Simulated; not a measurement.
Start of a relaxation of Ti₃N₂O:

```
CELL_PARAMETERS angstrom
2.56881 1.48310 3.16848
-2.56881 1.48310 3.16848
0.00000 -2.96620 3.16848
ATOMIC_POSITIONS crystal
Ti 0.33333 0.00000 0.66667
Ti 0.00000 0.66667 0.33333
Ti 0.66667 0.33333 0.00000
N 0.16667 0.16667 0.16667
N 0.83333 0.83333 0.83333
O 0.50000 0.50000 0.50000
```

All numbers below come from an electronic-structure code, DFT PBE, scalar-relativistic, plane waves, PAW. Cutoff 420 eV, Gaussian smearing, Γ-centred meshes. Cell and atoms relax first on a coarse mesh and then on a finer one. In between, the cell is made exact in the group found at 0.06 Å. In metals the finer mesh still leaves noise of several meV/atom or more. The steps can't lower the symmetry of their start, moments included. Collinear spin, starting moments 1 -1 1 0 0 0 μB in the order of the atoms.

A guess keeps its type if space group and coordination stay and the shape of the cell changes little (axis ratios within about 15 %, angles within 6°); the volume may change.

Q: Does this structure survive the relaxation?

A: It keeps its type. The symmetry stays R32 (No. 155). The volume per atom shrinks by 18.5 %, from 12.1 to 9.8 Å³. The shortest distance goes from 2.33 Å (Ti–N and Ti–O) to 2.14 Å (Ti–N). The ratio c/a of the conventional cell changes by a factor of 0.89. Counting neighbours within 15 % of an atom's shortest distance, the start has N 6, O 6, Ti 6 and the end N 6, O 6, Ti 6.

The last run used collinear spin, a 12×12×12 mesh for its 6-atom cell and Gaussian smearing of 0.10 eV. The magnetic state reached may not be the lowest. A structure relaxed within its symmetry needn't be a true minimum. Another cell of Ti3N2O relaxed alike but without spin, in P-3m1, lies 177 meV/atom lower, so this cell isn't the stable form at this level.

Wall time of the runs with 6 atoms in the input, where recorded: PBE single point, 1.9 min; PBE cell relaxation (3 runs), 2.6 to 11 min each. They ran on one thread of Intel Xeon at 2.5 GHz (Skylake/Cascade Lake). Launch command: `dft run input.yaml --threads 1 --pin off --max-ram 2560MiB --backend cpu --events-out ev --progress --plain --runs-dir out`. The times give a sense of scale, and aren't a controlled comparison. The hosts were shared with other jobs. The program was a development build.
